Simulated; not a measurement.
Calculated with an electronic-structure code: PdS$_{2}$, relaxation

Launch command:

```bash
dft run input.yaml --threads 2 --pin off --max-ram 2560MiB --backend cpu --events-out ev --progress --plain --runs-dir out
```

The input file (plane waves):

```yaml
crystal:
  lattice:
    - [3.269455, 0.0, 0.0]
    - [-1.634728, 2.831436, 0.0]
    - [0.0, 0.0, 5.719107]
  atoms:
    - { symbol: Pd, position: [0.0, 0.0, 0.0] }
    - { symbol: S, position: [0.3333, 0.6667, 0.25] }
    - { symbol: S, position: [0.6667, 0.3333, 0.75] }
  symmetry: { tolerance: 0.0003 }
kpoints:
  mp_grid: { grid: [6, 6, 3], shift: [0, 0, 0] }
magnetization:
  noncollinear: true
  spin_orbit: true
scf:
  occupations: { method: fermi_dirac }
  lower_state_search: "off"
hamiltonian:
  pseudopotentials: { kind: paw_fr }
  xc: r2scan
basis:
  ecutwfc: 500
  fft_grid_basis: typed
relax:
  max_steps: 60
  cell: { p_target: 0.0 }
  f_tol: 0.03
output:
  forces: true
  stress: true
  eigenvalues: true
  bader: true
  populations: true
  elf: true
  write_potential: true
  volumetric_format: npy
  dos:
    e_range: [-12, 8]
    de: 0.05
    projected: { site_lists: { Pd: [Pd], S: [S] } }
    method: { smearing: { sigma: 0.1, scheme: gaussian } }
  write_density: true
checkpoint:
  read: saved_state
```

Origin of the cell: a known structure type with other elements, at an estimated volume, so it need not be a known compound.

The smearing width isn't typed, so it takes its default of 0.1 eV.

The saved state is a converged single point of the same cell.

Steps («new basis» is an SCF on plane waves selected anew at the same cell):

```tsv
step	ΔF (meV/atom)	max force component (eV/Å)	P (GPa)	volume (Å³)	SCF iterations	step was
1	0.0	0.422	8.67	52.94	7	accepted
2	-114.5	0.329	1.69	58.12	7	accepted
3	-134.2	0.095	-0.40	60.41	7	accepted
4	-134.6	0.023	-0.23	60.30	5	accepted
5	-134.8	0.012	-0.04	59.96	5	accepted
6	-135.0	0.004	-0.08	59.33	7	accepted
7	-135.1	0.001	0.01	59.11	5	accepted
8	-136.5	0.000	0.01	59.11	7	new basis
```

Before:

Space group P-3m1 (No. 164); the run's cell has a = 3.269 Å, b = 3.269 Å, c = 5.719 Å, α = 90.00°, β = 90.00°, γ = 120.00°. Shortest distances: Pd–S 2.37 Å, Pd–Pd 3.27 Å, S–S 3.27 Å.

The relaxed structure.

Space group P-3m1 (No. 164); the run's cell has a = 3.531 Å, b = 3.531 Å, c = 5.474 Å, α = 90.00°, β = 90.00°, γ = 120.00°. Shortest distances: Pd–S 2.39 Å, S–S 3.22 Å, Pd–Pd 3.53 Å.

```yaml
crystal:
  lattice:
    - [3.53131, 0.00000, 0.00000]
    - [-1.76566, 3.05820, 0.00000]
    - [0.00000, 0.00000, 5.47364]
  atoms:
    - { symbol: Pd, position: [0.00000, 0.00000, 0.00000] }
    - { symbol: S, position: [0.33333, 0.66667, 0.22779] }
    - { symbol: S, position: [0.66667, 0.33333, 0.77221] }
```

```
Free energy lowered by  : 136.5 meV/atom
Volume change           : 11.65 %
Final pressure          : 0.01 GPa
Relaxation steps listed : 8
```

Caveats: no dispersion correction, so spacings can come out too large where layers or molecules are weakly bound; the k mesh is coarse if the cell is a metal; the relaxation held the start's symmetry, so the end may be a saddle point.

It ran for 120 s of wall time on 2 CPU thread(s) of a shared host, from a saved density.
